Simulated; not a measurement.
LiAlH4:

```xyz
6
Lattice="3.3223 0.0000 0.0000 0.0000 3.3223 0.0000 0.0000 0.0000 5.7748" Properties=species:S:1:pos:R:3 pbc="T T T"
Li    1.6611    1.6611    2.8874
Al    0.0000    0.0000    0.0000
H     0.0000    0.0000    4.0261
H     1.6611    0.0000    0.0000
H     0.0000    1.6611    0.0000
H     0.0000    0.0000    1.7487
```

The cell was built by a generator and needn't be a form met in nature.

* Program: an electronic-structure code
* Task: relaxation of cell and atoms
* Functional: RPBE
* Dispersion: D4
* Potentials or basis: built-in PAW
* Cutoff: 420 eV (not typed: the program's choice for these potentials)
* k mesh: 6 × 6 × 4
* Occupations: fermi-dirac, width 0.05 eV
* Spin: no spin polarisation

At the start: volume 10.62 Å³/atom.

How do energy, volume and symmetry change on relaxing?

It ends after 7 steps and the volume is 10.25 Å³/atom (-3.5 %); space group P4/mmm (No. 123, to 0.05 Å).

The path:
```csv
step,energy change (eV),largest force (eV/Å),volume (Å³)
1,0.0000,0.1312,63.74
2,-0.0070,0.1470,61.16
3,-0.0139,0.0169,61.70
4,-0.0145,0.0223,61.57
5,-0.0147,0.0099,61.62
6,-0.0149,0.0000,61.48
7,-0.0129,0.0003,61.48
```

Final structure:
```
CELL_PARAMETERS angstrom
3.28350 0.00000 0.00000
0.00000 3.28350 0.00000
0.00000 0.00000 5.70272
ATOMIC_POSITIONS crystal
Li 0.50000 0.50000 0.50000
Al 0.00000 0.00000 0.00000
H 0.00000 0.00000 0.69151
H 0.50000 0.00000 0.00000
H 0.00000 0.50000 0.00000
H 0.00000 0.00000 0.30849
```

Caveat: the plane-wave basis is chosen anew once the cell has moved, so the energies of steps on either side of that aren't comparable; the PAW data sets come from PBE, with cores solved anew for the run's functional, which leaves a small shift of forces and pressure.

Run time: the RPBE+D4 cell relaxation behind this (6 atoms in its input) took 8 s of wall time on 2 threads of AMD EPYC 7R13 (Zen 3), with a peak memory of 0.38 GiB. The command was `dft run input.yaml --threads 2 --pin off --max-ram 5632MiB --backend cpu --events-out ev --progress --plain --runs-dir out`. The host was shared, and the program was a development build.
